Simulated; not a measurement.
The cell of LaH3 is invented: species swapped into a database cell of CrNi3 (R-3m, No. 166), with La on the Cr sites and H on the Ni sites. Lengths were set from tabulated atomic sizes, so they are only a guess.

```cif
data_structure
_symmetry_space_group_name_H-M 'R-3m:H'
_symmetry_Int_Tables_number 166
_cell_length_a 2.7278
_cell_length_b 2.7278
_cell_length_c 26.7793
_cell_angle_alpha 90.000
_cell_angle_beta 90.000
_cell_angle_gamma 120.000
_cell_volume 172.56
loop_
_atom_site_label
_atom_site_type_symbol
_atom_site_symmetry_multiplicity
_atom_site_Wyckoff_symbol
_atom_site_fract_x
_atom_site_fract_y
_atom_site_fract_z
_atom_site_occupancy
La1 La 3 a 0.00000 0.00000 0.00000 1
H1 H 6 c 0.33333 0.66667 0.91720 1
H2 H 3 b 0.66667 0.33333 0.83333 1
```

These are results of DFT PBE, scalar-relativistic, plane waves, PAW, not measurements. Cutoff 420 eV, Gaussian smearing, Γ-centred meshes. Cell and atoms relax first on a coarse mesh, the cell is then made exact in the group found at 0.06 to 0.08 Å, and last on a converged mesh; the steps can't lower the symmetry of their start. No spin polarisation.

A guess keeps its type if space group and coordination stay and the shape of the cell changes little (axis ratios within about 15 %, angles within 6°); the volume may change.

Task: Will the relaxed cell still be of the starting type?

Result: It doesn't keep its type. The symmetry goes from R-3m (No. 166) to Fm-3m (No. 225). The end has the BiF3 (D0_3) type. The volume per atom shrinks by 24.9 %, from 14.4 to 10.8 Å³. The shortest distance goes from 2.72 Å (La–H) to 2.41 Å (La–H and H–H). Counting neighbours within 15 % of an atom's shortest distance, the start has H 12, La 12 and the end H 8, La 8. In detail, at the end La has 8 H at 2.41 Å and 6 H at 2.78 Å; H on a site of symmetry -43m has 4 H at 2.41 Å, 4 La at 2.41 Å and 6 H at 2.78 Å; H on a site of symmetry m-3m has 8 H at 2.41 Å and 6 La at 2.78 Å.

```yaml
crystal:
  lattice:
    - [0.00000, 2.78471, 2.78471]
    - [2.78471, 0.00000, 2.78471]
    - [2.78471, 2.78471, 0.00000]
  atoms:
    - { symbol: La, position: [0.00000, 0.00000, 0.00000] }
    - { symbol: H, position: [0.25000, 0.25000, 0.25000] }
    - { symbol: H, position: [0.50000, 0.50000, 0.50000] }
    - { symbol: H, position: [0.75000, 0.75000, 0.75000] }
```

Formation energies are uncorrected and refer to the elements' standard structures at the same level (H₂ as a molecule).

Task: At what energy does it end?

Result: −0.57 eV/atom. It lies below the elements, which doesn't yet make it stable against other compounds or structures.

The last run used a 12×12×12 mesh for its 4-atom cell and Gaussian smearing of 0.10 eV. With hydrogen, zero-point motion can shift formation energies by some tens of meV/atom. A later test with randomly moved atoms came back to the same energy, though modes that don't fit the test's cell weren't probed.

Time and hardware: 3 of the runs behind this (inputs of 4 atoms; 1 unconverged or failed) lasted 2.5 to 18 s of wall time each, on one thread of Intel Xeon 6975P-C (Granite Rapids). Launch command: `dft run input.yaml --threads 1 --pin off --max-ram 2560MiB --backend cpu --events-out ev --progress --plain --runs-dir out`. The hosts were shared, and the program was a development build.
